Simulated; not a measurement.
Relativistic treatment of TiSb

```
Ti Sb
1.0
     0.00000    3.13150    3.13150
     3.13150    0.00000    3.13150
     3.13150    3.13150    0.00000
Ti Sb
1 1
Direct
  0.00000 0.00000 0.00000
  0.25000 0.25000 0.25000
```

Atoms are numbered in the order listed.

The conventional cell has a = 6.263 Å, b = 6.263 Å, c = 6.263 Å, α = 90.00°, β = 90.00°, γ = 90.00°. Ti (atom 1) is surrounded by 4 Sb at 2.71 Å. Around Sb (atom 2) lie 4 Ti at 2.71 Å.

The structure comes from a relaxation in the same program, started in the zincblende type, and has space group F-43m. Whether it is a known phase or the ground state wasn't checked.

Spin polarisation is left out, and whether a magnetic state lies lower isn't shown here.

One fixed cell is solved with PBE by all-electron LAPW under different relativistic treatments. Pressure is positive in compression.

Numerical set-up: a Γ-centred 9×9×9 k mesh, Fermi–Dirac smearing of 0.05 eV, basis error target 0.5 meV/atom, no spin polarisation.

```
                 setting  P (GPa)  lowest level at Γ above −25 eV, from the valence-band top or, without a gap, the Fermi level (eV)
     scalar-relativistic    -0.02                                                                                              -9.93
        non-relativistic        ?                                                                                                  ?
with spin–orbit coupling    -0.04                                                                                              -9.92
```

What belongs in the row "non-relativistic", column "P (GPa)"?

1.27.

Fill in "lowest level at Γ above −25 eV, from the valence-band top or, without a gap, the Fermi level (eV)" for the row "non-relativistic".

-9.20.

Run times: 3 timed runs behind this (inputs of 2 atoms) took 16 to 89 s of wall time each, on one thread (processor not recorded). Launch command: `dft run input.yaml --threads 1 --pin off --max-ram 2048MiB --backend cpu --events-out ev --progress --plain --runs-dir out`. The program was a development build.
